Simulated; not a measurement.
**Relaxing TiRe3**

These are results of DFT PBE, scalar-relativistic, plane waves, PAW, not measurements.

The start puts TiRe3 on the ReO3 structure type (Pm-3m, No. 221), with Ti in place of Re, Re in place of O, at a guessed volume.

The final relaxation ran on this input, with the default PAW datasets:

```yaml
crystal:
  lattice:
    - [4.5388529826, 0.0, 0.0]
    - [0.0, 4.5388529826, 0.0]
    - [0.0, 0.0, 4.5388529826]
  atoms:
    - { symbol: Ti, position: [0.0, 0.0, 0.0] }
    - { symbol: Re, position: [0.5, 0.0, 0.0] }
    - { symbol: Re, position: [0.0, 0.5, 0.0] }
    - { symbol: Re, position: [0.0, 0.0, 0.5] }
basis:
  ecutwfc: 420
kpoints:
  mp_grid: { grid: [10, 10, 10] }
hamiltonian:
  xc: pbe
scf:
  occupations: { method: gaussian, width: 0.1 }
output:
  forces: true
  stress: true
  eigenvalues: true
relax:
  adjacent_minimum: "off"
  f_tol: 0.01
  max_steps: 80
  cell: { stress_tol: 0.05 }
```

Launched as:

```bash
dft run input.yaml --threads 1 --pin off --max-ram 2560MiB --backend cpu --events-out ev --progress --plain --runs-dir out
```

It took 44 s on 1 thread of Arm Neoverse V1, on a shared host, peak memory 0.44 GiB.

End of the output:

```
SCF converged after 5 iterations
Free energy (F): -35091.863397 eV
Harris-Foulkes:  -35091.863397 eV  (|F-HF|=2.18e-11)
Internal energy: -35091.825113 eV  (E = F + TS)
E sigma→0 (E₀):  -35091.844255 eV
Entropy (-TS):   -0.038284 eV (-9.571 meV/atom)
Fermi energy:    11.761951 eV
--- Per-component energies (eV) ---
  E_band       = -915.437644
  E_kinetic    = 1887.432942
  E_local      = -6127.218848  (includes V_loc(G=0)·N_el)
  E_nonlocal   = 171.493515
  E_hartree    = 2390.728489
  E_xc         = -1296.985903
  E_vxc        = -1018.358426  (∫ρ·V_xc dr)
  E_paw        = -27031.711481  (= ΣΔE_a)
  E_vpaw       = -610.243702  (= ΣTr[D̂ρ^β])
  E_aug_tail   = -0.000099  (compensation charges beyond the density's cutoff)
  E_ewald      = -5085.563727
  E_smearing   = -0.038284  (= −TS)
  E_closure    =  0.000000  (closes the sum)
  Σ components = -35091.863397   (vs F -35091.863397, Δ=0.00e0)
--- Forces (eV/Å), atoms counted from 1 ---
  atom   1  Ti     0.00000000     0.00000000     0.00000000
  atom   2  Re     0.00000000     0.00000000     0.00000000
  atom   3  Re     0.00000000     0.00000000     0.00000000
  atom   4  Re     0.00000000     0.00000000     0.00000000
  max |Σ_I F_I| component: 2.02e-29 eV/Å
--- Stress (GPa, compression-positive) ---
       -0.001590       0.000000       0.000000
        0.000000      -0.001590       0.000000
        0.000000       0.000000      -0.001590
  P = ⅓ Tr σ = -0.0016 GPa (-0.016 kbar)
--- Relaxed structure (3 steps of the walk, 3 accepted, 1 SCFs on fresh bases) ---
  F+E_penalty+E_count = -35091.86339723 eV   max|allowed force component| = 1.597e-29 eV/Å   (the final SCF, on the basis selected at the relaxed cell)
  cell:  # Å, volume = 94.1862 Å³
    - [4.549837, 0.000000, 0.000000]
    - [0.000000, 4.549837, 0.000000]
    - [0.000000, 0.0, 4.549837]
  atoms:
    - { symbol: Ti, position: [0.000000, 0.000000, 0.000000] }
    - { symbol: Re, position: [0.5, 0.000000, 0.000000] }
    - { symbol: Re, position: [0.000000, 0.5, 0.000000] }
    - { symbol: Re, position: [0.000000, 0.000000, 0.5] }
```

Total energies depend on the potentials used, so only differences within one code and one set of settings carry meaning.

The result has space group Pm-3m (No. 221). Ti is coordinated by 6 Re at 2.27 Å; Re is coordinated by 2 Ti at 2.27 Å.

Against the elements it lies at 3.01 eV/atom. Formation energies are uncorrected and refer to the elements' standard structures at the same level.

The k mesh leaves about 4 meV/atom of noise in metals. Spin–orbit coupling is left out.

Symmetry constrained the relaxation, so the result can be a saddle point.